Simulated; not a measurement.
# Polymorphs and borrowed structures of YBBr6

YBBr6 was placed in 8 structures, borrowed from other compounds or built from prototypes, and relaxed with PBEsol and then r2SCAN+rVV10 in a PAW code, symmetry kept. Energies are static, from a final single point; gaps are the least over its mesh and special points. Computed values alone, no measurements; non-magnetic cells, some hypothetical.

```tsv
start	ends in	volume (Å³/atom)	energy, r2SCAN+rVV10 (meV/atom)	gap, r2SCAN+rVV10 (eV)	shaken (PBEsol)
KCrF6 type (No. 148)	R-3	29.90	0	2.00	falls 303 meV
AlSiNi6 type (No. 123)	P4/mmm	26.45	824	metal	falls 1098 meV
TaNbAl6 type (No. 123)	P4/mmm	26.13	776	metal	falls 1119 meV
MgZrF6 type (No. 225)	Fm-3m	32.70	219	0.69	falls 470 meV
TiCuF6 type (No. 2)	R-3	25.88	25	1.79	falls 278 meV
ZrCrF6 type (No. 139)	Fm-3m	32.70	219	0.69	falls 485 meV
MgTiF6 type (No. 148)	R-3	25.88	25	1.79	falls 357 meV
LaAlH6 type (No. 166)	R-3m	32.61	17	1.63	falls 304 meV
```
Energies count from the lowest cell; the last column tells what a randomly displaced small cell does when relaxed without symmetry, which tests only the distortions that fit it.

Of the symmetric cells the lowest is the one started from KCrF6 type (No. 148), which ends in R-3 (No. 148), 17 meV an atom below the next (LaAlH6 type (No. 166)). With PBEsol alone and the shaken cells counted, the lowest of the cells computed is the shaken one from TaNbAl6 type (No. 123) (Pm), about 360 meV an atom below the lowest symmetric cell, that from KCrF6 type (No. 148). Other structures, not tried here, could lie lower.

The start from TiCuF6 type (No. 2) relaxes into the same structure as MgTiF6 type (No. 148). The start from MgZrF6 type (No. 225) relaxes into the same structure as ZrCrF6 type (No. 139). The cells shaken are PBEsol's, whose volumes can differ from those tabled by ten per cent. The falls are PBEsol's, in meV an atom on the shaken cell's own mesh; a cell that falls isn't a minimum, and its place in the table may change once it distorts.

The cells in order of energy (the first three):
- KCrF6 type (No. 148): R-3, 29.90 Å³ an atom. Y has 6 Br at 2.76 Å; B has 6 Br at 2.36 Å; Br has 1 B at 2.36 Å and 1 Y at 2.76 Å.
- LaAlH6 type (No. 166): R-3m, 32.61 Å³ an atom. Around Y lie 6 Br at 2.77 Å; around B lie 6 Br at 2.36 Å; around Br lie 1 B at 2.36 Å and 1 Y at 2.77 Å.
- MgTiF6 type (No. 148): R-3, 25.88 Å³ an atom. Y is surrounded by 6 Br at 2.81 Å; B is surrounded by 6 Br at 2.34 Å; Br is surrounded by 1 B at 2.34 Å and 1 Y at 2.81 Å.

The lowest symmetric cell:
```yaml
crystal:
  lattice:
    - [5.62783, 3.24923, 2.18042]
    - [-5.62783, 3.24923, 2.18042]
    - [0.00000, -6.49846, 2.18042]
  atoms:
    - { symbol: Y, position: [0.00000, 0.00000, 0.00000] }
    - { symbol: B, position: [0.50000, 0.50000, 0.50000] }
    - { symbol: Br, position: [0.48094, 0.27950, 0.13436] }
    - { symbol: Br, position: [0.27950, 0.13436, 0.48094] }
    - { symbol: Br, position: [0.86564, 0.51906, 0.72050] }
    - { symbol: Br, position: [0.72050, 0.86564, 0.51906] }
    - { symbol: Br, position: [0.51906, 0.72050, 0.86564] }
    - { symbol: Br, position: [0.13436, 0.48094, 0.27950] }
```

The runs are scalar-relativistic, without spin-orbit coupling.

For some runs the program warns that the potential is rough where the density is thin, which bears on the empty states there.

Wall-clock times with 8 atoms in the input: r2SCAN+rVV10 single point (8 runs), 13 to 44 s each; r2SCAN+rVV10 relaxation (8 runs), 35 s to 2.4 min each; PBEsol relaxation (16 runs), 7.9 s to 8.9 min each. They ran on 4 threads of Arm Neoverse V1 or Arm Neoverse V2. Launch command: `dft run input.yaml --threads 4 --pin off --max-ram 4608MiB --backend cpu --events-out ev --progress --plain --runs-dir out`. Each time covers all that its run computed. The hosts were shared with other jobs. The program was a development build.
